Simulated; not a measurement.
Theory: DFT PBE, scalar-relativistic, plane waves, PAW. Settings: cutoff 420 eV, Γ-centred meshes spaced at most about 0.3 Å⁻¹, and about 0.25 Å⁻¹ or finer for metals (2π included), Gaussian smearing. No spin polarisation.

Each guess is relaxed in cell and atoms at zero pressure, on a coarse mesh first where it starts far from rest and then on a converged one. The steps can't lower the symmetry of the start, but it can rise. Energies are static (0 K, no zero-point motion).

Two unrelaxed guesses for Si3As2:

A.

```cif
data_structure
_symmetry_space_group_name_H-M 'Cmmm'
_symmetry_Int_Tables_number 65
_cell_length_a 4.3268
_cell_length_b 7.6061
_cell_length_c 5.4250
_cell_angle_alpha 90.000
_cell_angle_beta 90.000
_cell_angle_gamma 90.000
_cell_volume 178.54
loop_
_atom_site_label
_atom_site_type_symbol
_atom_site_symmetry_multiplicity
_atom_site_Wyckoff_symbol
_atom_site_fract_x
_atom_site_fract_y
_atom_site_fract_z
_atom_site_occupancy
Si1 Si 4 f 0.25000 0.25000 0.50000 1
Si2 Si 2 b 0.50000 0.00000 0.00000 1
As1 As 2 a 0.00000 0.00000 0.00000 1
As2 As 2 d 0.00000 0.00000 0.50000 1
```

B.

```cif
data_structure
_symmetry_space_group_name_H-M 'Pm-3m'
_symmetry_Int_Tables_number 221
_cell_length_a 4.7198
_cell_length_b 4.7198
_cell_length_c 4.7198
_cell_angle_alpha 90.000
_cell_angle_beta 90.000
_cell_angle_gamma 90.000
_cell_volume 105.14
loop_
_atom_site_label
_atom_site_type_symbol
_atom_site_symmetry_multiplicity
_atom_site_Wyckoff_symbol
_atom_site_fract_x
_atom_site_fract_y
_atom_site_fract_z
_atom_site_occupancy
Si1 Si 3 c 0.00000 0.50000 0.50000 1
As1 As 1 a 0.00000 0.00000 0.00000 1
As2 As 1 b 0.50000 0.50000 0.50000 1
```

Question: Do they relax into the same structure? If not, which is lower?

Answer: No. A ends lower, by 196 meV/atom. A: Cmmm at 17.9 Å³/atom → Cmmm at 22.8 Å³/atom; B: Pm-3m at 21.0 Å³/atom → Pm-3m at 22.1 Å³/atom. Counting As atoms around Si (those within 1.25 times the shortest such distance or 1.15 times the sum of covalent radii), the end of A and the end of B both have Si 2. The end of A holds Si–Si chains (shortest 2.42 Å); in the end of B the shortest Si–Si distance is 3.40 Å. End of A. Conventional cell: a = 4.842 Å, b = 8.888 Å, c = 5.289 Å. Si on a site of symmetry 2/m is surrounded by 2 Si at 2.42 Å and 2 As at 2.53 Å; Si on a site of symmetry mmm has 2 As at 2.42 Å; around As on its first site lie 2 Si at 2.42 Å and 2 As at 2.64 Å; 1 more site not described. End of B. Conventional cell: a = 4.801 Å. Si has 2 As at 2.40 Å, 4 As at 3.40 Å and 8 Si at 3.40 Å; around As on its first site lie 12 Si at 3.40 Å (long contacts); As on its second site has 6 Si at 2.40 Å.

Ends held by symmetry can be saddle points. Neither end is the lowest form computed: that has space group R-3m (No. 166) and lies 0.78 eV/atom below the better end. Even the lowest of the cells shown lies +0.88 eV/atom against the elements. Some structure types and database cells were kept out of the candidates from the start, so a known form may be missing.
